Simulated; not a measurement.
# CuCl: the cost of one run

Computed with an electronic-structure code (DFT PBE, scalar-relativistic, plane waves, PAW, unless a step's input says otherwise).

3 further runs of the same task are left out: 1 that didn't finish, 2 set aside as unsound or not needed.

### Step 1. Starting point

It takes space group P6_3mc (No. 186, hexagonal). The conventional cell has a = 3.844 Å, b = 3.844 Å, c = 6.305 Å, α = 90.00°, β = 90.00°, γ = 120.00°. Zn (site symmetry 3m) has 4 S at 2.36 Å as nearest neighbours. Around S (site symmetry 3m) lie 4 Zn at 2.36 Å.

Coordinates:

```
CELL_PARAMETERS angstrom
3.84407 0.00000 0.00000
-1.92203 3.32906 0.00000
0.00000 0.00000 6.30464
ATOMIC_POSITIONS crystal
Zn 0.33333 0.66667 0.00027
Zn 0.66667 0.33333 0.50027
S 0.33333 0.66667 0.37473
S 0.66667 0.33333 0.87473
```

It goes back to an entry of the Materials Project.

It is the result of an earlier relaxation at this level (volume 20.17 Å³/atom; gap on the mesh: 2.08 eV).

### Step 2. S → Cl, Zn → Cu: the starting cell

CuCl starts from the relaxed positions of ZnS, with all lengths scaled by 1.020, a guess from tabulated radii. Atoms that may carry a moment start with parallel spins.

### Step 3. Quick check of gap, pressure and forces (CuCl)

input.yaml reads:

```yaml
crystal:
  lattice:
    - [3.9215864929, 0.0, 0.0]
    - [-1.9607932464, 3.396193526, 0.0]
    - [0.0, 0.0, 6.4317826632]
  atoms:
    - { symbol: Cu, position: [0.3333333333, 0.6666666667, 0.0002666736], spin: 1.0 }
    - { symbol: Cu, position: [0.6666666667, 0.3333333333, 0.5002666736], spin: 1.0 }
    - { symbol: Cl, position: [0.3333333333, 0.6666666667, 0.3747333264] }
    - { symbol: Cl, position: [0.6666666667, 0.3333333333, 0.8747333264] }
basis:
  ecutwfc: 420
kpoints:
  mp_grid: { grid: [6, 6, 4] }
hamiltonian:
  xc: pbe
scf:
  occupations: { method: gaussian, width: 0.1 }
  lower_state_search: "off"
output:
  forces: true
  stress: true
  eigenvalues: true
  populations: true
magnetization:
  spin_polarized: true
```

Command:

```sh
$ dft run input.yaml --threads 1 --pin off --max-ram 2560MiB --backend cpu --events-out ev --progress --plain --runs-dir out
```

**Question.** How long does this run take on 1 thread of Intel Xeon Platinum 8259CL at 2.50GHz (Skylake/Cascade Lake), shared host, and how much memory does it need?

About 18 s, with a peak of 0.42 GiB.
